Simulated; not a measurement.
# TiS from its elements: all-electron against pseudopotential results

```
Ti S
1.0
     3.22079    0.00000    0.00000
    -1.61039    2.78929    0.00000
     0.00000    0.00000    3.18508
Ti S
1 1
Direct
  0.66667 0.33333 0.00000
  0.00000 0.00000 0.50000
```

The cell comes from a relaxation on PAW files under the same functional, begun from a database entry that needn't be the ground state.

All numbers are PBEsol results (scalar-relativistic) from the program, with a Γ-centred 15×15×13 k mesh, Fermi–Dirac smearing of 0.05 eV, no spin polarisation. Methods: LAPW: all electrons, basis error target 0.5 meV/atom; PAW: frozen-core files, cutoff 420 eV; crystal datasets: all electrons, by PAW datasets that the program makes for each cell.

The elements are taken as S S6 rings, Ti hcp, each relaxed on PAW files under the same functional and computed by the same method as the compound; zero-point and thermal terms are left out. The functional lacks long-range dispersion, which matters for the layered or molecular reference states. S6 rings stand in for α-S8.

The PAW files were made under PBE.

(1) Give the formation energy by each method, with the residual pressure at this cell and the LAPW gap.

(2) Give the LAPW value for one formula unit in kJ/mol.

## Answers

(1) 

| method | ΔE(formation) (eV/atom) | P at this cell (GPa) | gap (eV) |
| --- | --- | --- | --- |
| LAPW | -1.666 | 0.01 | 0.00 |
| PAW | -1.667 | 0.00 | – |
| crystal datasets | -1.666 | 0.01 | – |

(2) -1.666 eV/atom × 2 atoms × 96.485 kJ/(mol·eV) = -321.5 kJ/mol, at zero temperature and without zero-point motion.

Cost: 3 timed runs behind this (inputs of 2 atoms) took 11 to 56 s of wall time each, on one thread of Arm Neoverse V1. Launch command: `dft run input.yaml --threads 1 --pin off --max-ram 2048MiB --backend cpu --events-out ev --progress --plain --runs-dir out`. The hosts were shared with other jobs. The program was a development build.
